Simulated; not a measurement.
The calculation used an electronic-structure code, DFT PBE, scalar-relativistic, plane waves, PAW. All cells share a 420 eV cutoff and Γ-centred k meshes spaced about 0.3 Å⁻¹ or finer (0.25 for metals, 2π included). No spin polarisation.

Temperature and zero-point effects are left out.

Two forms of NbIn₂Se₃ were relaxed alike.

A.

```
Nb In Se
1.0
     3.65202    0.00000    0.00000
    -1.82601    3.16275    0.00000
     0.00000    0.00000   13.73361
Nb In Se
1 2 3
Cartesian
  0.0000 0.0000 0.0000
  0.0000 2.1085 8.8387
  1.8260 1.0542 4.8949
  0.0000 2.1085 1.6043
  1.8260 1.0542 12.1293
  0.0000 0.0000 6.8668
```

B.

```
Nb In Se
1.0
     3.67068    0.00000    0.00000
    -1.83534    3.17891    0.00000
     0.00000    0.00000   12.61956
Nb In Se
1 2 3
Cartesian
  0.0000 0.0000 0.0000
  1.8353 1.0596 8.2681
  1.8353 1.0596 4.3514
  0.0000 2.1193 11.0143
  0.0000 2.1193 1.6053
  0.0000 0.0000 6.3098
```

Question: Which is lower in energy, and by how much?

Answer: B is lower, by 46 meV/atom. A has space group P-3m1 (No. 164), 26.4 Å³/atom and no gap on its mesh; B has space group P-6m2 (No. 187), 24.5 Å³/atom and no gap. Counting Se atoms around In and Nb (those within 1.25 times the shortest such distance or 1.15 times the sum of covalent radii, 1.27 where that leaves under three; a plus sign parts nearer from farther groups), A has Nb 6, In 3 and B has Nb 6, In 3+3. In A, Nb is surrounded by 6 Se at 2.65 Å; In is surrounded by 3 Se at 2.89 Å; around Se on a site of symmetry 3m lie 3 Nb at 2.65 Å; 1 more site not described. In B, Nb is surrounded by 6 Se at 2.66 Å; In has 3 Se at 2.89 Å and 3 Se at 3.47 Å; Se on a site of symmetry 3m is surrounded by 3 Nb at 2.66 Å; 1 more site not described. Both come from trial cells of a structure search, whose lowest cell (Pmn2_1, 26.3 Å³/atom) lies 48 meV/atom below the lower of the two.

No dispersion correction is applied, so the spacing and binding between layers, chains or molecules are poorly described (P-3m1, P-6m2), and this can change margins and order among such cells. In P-3m1, P-6m2 an odd number of electrons in the primitive cell allows no gap without spin; a larger cell or a magnetic state could open one. A magnetic state wasn't ruled out in cells without spin, among them P-3m1. B has imaginary phonons (to 25i cm⁻¹), so it is a saddle point at this level. A kick in its own cell came back all the same. Other cells relaxed within their symmetry can be saddle points. Some structure types and database cells were kept out of the candidates from the start, so a known form may be missing.

Wall-clock times, where recorded: PBE cell relaxation (3 runs, 6 to 12 atoms), 73 s to 5.7 min each on 1 to 4 threads; PBE phonon run, 15 min on 3 threads. They ran on AMD EPYC 7R43 (Zen 3). Launch command of the longest: `dft run input.yaml --threads 3 --pin off --max-ram 7680MiB --backend cpu --events-out ev --progress --plain --runs-dir out`. Each time covers all that its run computed. The hosts were shared, so the times are rough. The program was a development build.
